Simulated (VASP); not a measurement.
Here is a VASP 6.6.1 calculation.

POSCAR

```
LiF                                     
1.0
    2.8666675000      0.0000000000      0.0000000000
    0.0000000000      2.8666675000      0.0000000000
    0.0000000000      0.0000000000     24.1352000000
  Li              F             
     6     6
Direct
     1.0000000000000000    0.0000000000000000    0.2914015122037627
     0.5000000000000000    0.5000000000000000    0.3733086047441293
     1.0000000000000000    1.0000000000000000    0.4580260910441164
     0.5000000000000000    0.5000000000000000    0.5419739089558836
     1.0000000000000000    1.0000000000000000    0.6266913952558709
     0.5000000000000000    0.5000000000000000    0.7085984877962375
     0.5000000000000000    0.5000000000000000    0.2886129847067593
     1.0000000000000000    0.0000000000000000    0.3738075726648440
     0.5000000000000000    0.5000000000000000    0.4578871951344471
     0.0000000000000000    0.0000000000000000    0.5421128048655527
     0.5000000000000000    0.5000000000000000    0.6261924273351559
     0.0000000000000000    0.0000000000000000    0.7113870152932408
```

File INCAR.step1:

```
SYSTEM = LiF
PREC     = Accurate       ! precision mode
ENCUT    = 520            ! plane-wave cutoff, eV
EDIFF    = 1E-5           ! SCF threshold, eV
ISMEAR   = 0              ! smearing method
SIGMA    = 0.03           ! smearing width, eV
LREAL    = .False.        ! projectors in reciprocal space
LASPH    = .True.         ! aspherical terms in the spheres
NELM     = 80             ! most SCF steps
ALGO     = Normal         ! electronic algorithm
ISIF     = 2              ! what is computed and relaxed
LWAVE    = .True.         ! write WAVECAR
LDIPOL   = .True.       
IDIPOL   = 3            
DIPOL    = 0.5 0.5 0.500
GGA      = PE             ! functional
KPAR     = 8
```

Contents of INCAR.step2:

```
SYSTEM = LiF
PREC     = Accurate       ! precision mode
ENCUT    = 520            ! plane-wave cutoff, eV
EDIFF    = 1E-6           ! SCF threshold, eV
ISMEAR   = 0              ! smearing method
SIGMA    = 0.03           ! smearing width, eV
LREAL    = .False.        ! projectors in reciprocal space
LASPH    = .True.         ! aspherical terms in the spheres
NELM     = 80             ! most SCF steps
ALGO     = Normal         ! electronic algorithm
ISIF     = 2              ! what is computed and relaxed
LWAVE    = .False.        ! write WAVECAR
LCHARG   = .True.         ! write CHGCAR
LDIPOL   = .True.       
IDIPOL   = 3            
DIPOL    = 0.5 0.5 0.500
GGA      = PE             ! functional
LHFCALC  = .True.         ! exact exchange
HFSCREEN = 0.2            ! screening, 1/A
PRECFOCK = Fast         
LVHAR    = .True.       
LVACPOTAV= .True.       
ISTART   = 1            
KPAR     = 8
```

The input KPOINTS:

```
Automatic mesh
0
Gamma
  7 7 1
  0 0 0
```

Potentials or basis: VASP PAW PBE potentials, release 64 (Li_sv, F).

Launch:

```sh
$ cat potpaw_PBE.64/Li_sv/POTCAR potpaw_PBE.64/F/POTCAR > POTCAR
$ cp INCAR.step1 INCAR
$ mpirun -np 8 vasp_std > vasp.out
$ cp INCAR.step2 INCAR
$ mpirun -np 8 vasp_std > vasp.out
```

Q: Predict the ionisation potential of the upper face.

A: 9.26 eV.

Q: Predict the band gap on the k mesh.

A: 8.47 eV, indirect (least direct gap 8.59 eV).

Forces on the atoms (eV/Å):
```
Li   0.000  0.000  0.030
Li   0.000  0.000 -0.013
Li   0.000  0.000 -0.010
Li   0.000  0.000  0.010
Li   0.000  0.000  0.013
Li   0.000  0.000 -0.030
F    0.000  0.000  0.098
F    0.000  0.000  0.000
F    0.000  0.000  0.003
F    0.000  0.000 -0.003
F    0.000  0.000  0.000
F    0.000  0.000 -0.098
```

Caveat: the PAW data sets were made with another functional, which shifts forces and pressure a little.

Run time: the VASP run behind this took 14 min of wall time on 8 MPI ranks of Intel Xeon Platinum 8488C (Sapphire Rapids). The host was shared, so the time is rough.
